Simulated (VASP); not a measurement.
The system is Be3Se2O.

```
Be Se O
1.0
     4.60299    0.00000    0.00000
    -2.30149    3.98630    0.00000
     0.00000    0.00000    5.61411
Be Se O
3 2 1
Cartesian
  2.3015 0.0000 0.0000
  1.1507 1.9932 0.0000
  -1.1507 1.9932 0.0000
  2.3015 1.3288 4.3231
  0.0000 2.6575 1.2910
  0.0000 0.0000 2.8071
```

The cell was built by a generator and needn't be a form met in nature.

* Program: VASP 6.6.1
* Task: relaxation of cell and atoms
* Functional: PBE
* Potentials or basis: VASP PAW PBE potentials, release 64 (Be, Se, O)
* Cutoff: 520 eV
* k mesh: 4 × 4 × 3
* Occupations: gaussian, width 0.15 eV
* Spin: no spin polarisation

At the start: pressure 22.2 GPa; volume 17.17 Å³/atom.

Question: Where does the relaxation end?

Answer: Over 16 steps the energy falls by 449.2 meV/atom and the volume is 17.31 Å³/atom (+0.8 %); space group P-3m1 (No. 164, to 0.05 Å).

The path:
```tsv
step	energy change (eV)	largest force (eV/Å)	pressure (GPa)	volume (Å³)
1	0.0000	8.5613	22.17	103.01
2	-0.4130	3.2691	-11.66	142.50
3	-2.5555	0.1875	-2.70	120.08
4	-2.5725	0.1580	-1.79	118.90
5	-2.5749	0.3629	-1.33	118.21
6	-2.5740	0.4610	-0.95	117.90
7	-2.5997	0.4437	-0.66	115.79
8	-2.6569	0.3600	-0.10	109.60
9	-2.6564	0.2031	1.20	97.88
10	-2.6251	0.8433	-1.03	98.34
11	-2.6623	0.1385	1.15	98.02
12	-2.6724	0.4638	-0.60	101.11
13	-2.6731	0.3983	-0.52	100.53
14	-2.6844	0.2917	0.15	101.51
15	-2.6948	0.1079	-0.13	104.49
16	-2.6955	0.0339	-0.05	103.87
```

Final structure:
```cif
data_structure
_symmetry_space_group_name_H-M 'P 1'
_symmetry_Int_Tables_number 1
_cell_length_a 4.4848
_cell_length_b 4.4848
_cell_length_c 5.9635
_cell_angle_alpha 90.000
_cell_angle_beta 90.000
_cell_angle_gamma 120.000
_cell_volume 103.87
loop_
_atom_site_label
_atom_site_type_symbol
_atom_site_fract_x
_atom_site_fract_y
_atom_site_fract_z
_atom_site_occupancy
Be1 Be 0.50000 0.00000 0.00000 1
Be2 Be 0.50000 0.50000 0.00000 1
Be3 Be 0.00000 0.50000 0.00000 1
Se1 Se 0.66667 0.33333 0.71787 1
Se2 Se 0.33333 0.66667 0.28213 1
O1 O 0.00000 0.00000 0.50000 1
```

Caveat: the k mesh is coarse (spacing up to 0.39 Å⁻¹), so the values aren't converged.

Timing: the PBE cell relaxation behind this (6 atoms in its input) took 2.2 min (wall time) on one MPI rank of Intel Xeon Platinum 8259CL (Skylake/Cascade Lake). Command: `mpirun -np 1 vasp_std > vasp.out`. The host was shared with other jobs.
